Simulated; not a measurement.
Set up this calculation, as the native input.

* Task: single point
* Functional: PBE
* Potentials or basis: built-in PAW
* Cutoff: 420 eV (not typed: the program's choice for these potentials)
* k mesh: 5 × 5 × 5
* Occupations: fermi-dirac, width 0.05 eV
* Spin: no spin polarisation

Crystal: PaCl4.

```xyz
10
Lattice="-4.1760 4.1760 3.7630 4.1760 -4.1760 3.7630 4.1760 4.1760 -3.7630" Properties=species:S:1:pos:R:3 pbc="T T T"
Pa    0.0132    0.0229    0.0065
Pa   -0.0938    4.1902    1.9089
Cl    4.1835   -1.5451    3.2258
Cl    4.1181    1.5775    3.2017
Cl    1.5836   -0.0471    5.0790
Cl    2.6061    4.1468    1.3116
Cl    4.1286    2.6037   -1.3409
Cl    0.0033    1.5310    2.4757
Cl    2.5911    0.0387    0.5530
Cl    5.7097   -0.0271    0.5265
```

The cell was built by a generator and needn't be a form met in nature.

The cell isn't the ideal one: atoms moved at random, drawn with an rms of 0.05 Å.

One way to write it, as run:

input.yaml

```yaml
crystal:
  lattice:
    - [-4.17596076, 4.17596076, 3.76299235]
    - [4.17596076, -4.17596076, 3.76299235]
    - [4.17596076, 4.17596076, -3.76299235]
  atoms:
    - { symbol: Pa, position: [0.003603, 0.00244, 0.004315] }
    - { symbol: Pa, position: [0.75535, 0.242417, 0.490473] }
    - { symbol: Cl, position: [0.243619, 0.929518, 0.315895] }
    - { symbol: Cl, position: [0.614294, 0.918489, 0.681944] }
    - { symbol: Cl, position: [0.669219, 0.864465, 0.183963] }
    - { symbol: Cl, position: [0.670794, 0.486322, 0.808553] }
    - { symbol: Cl, position: [0.133584, 0.316158, 0.806082] }
    - { symbol: Cl, position: [0.512263, 0.329344, 0.183698] }
    - { symbol: Cl, position: [0.078123, 0.38373, 0.314883] }
    - { symbol: Cl, position: [0.066711, 0.753595, 0.680385] }
hamiltonian:
  xc: pbe
  pseudopotentials: { kind: paw }
kpoints:
  mp_grid: { grid: [5, 5, 5] }
scf:
  occupations: { method: fermi_dirac, width: 0.05 }
output:
  forces: true
  stress: true
  eigenvalues: true
```

Potentials or basis: built-in PAW.

Launch:

```console
$ dft run input.yaml --threads 4 --pin off --max-ram 10240MiB --backend cpu --events-out ev --progress --plain --runs-dir out
```

Results of the run:

The pressure is 1.4 GPa. The largest force is 1.330 eV/Å. The band gap on the k mesh is none (metal or under the smearing width).

Caveat: spin-orbit coupling is left out, which moves the levels of the heavy elements.

Wall time 32 s on 4 threads of Arm Neoverse V1 (shared host), peak memory 1.1 GiB.
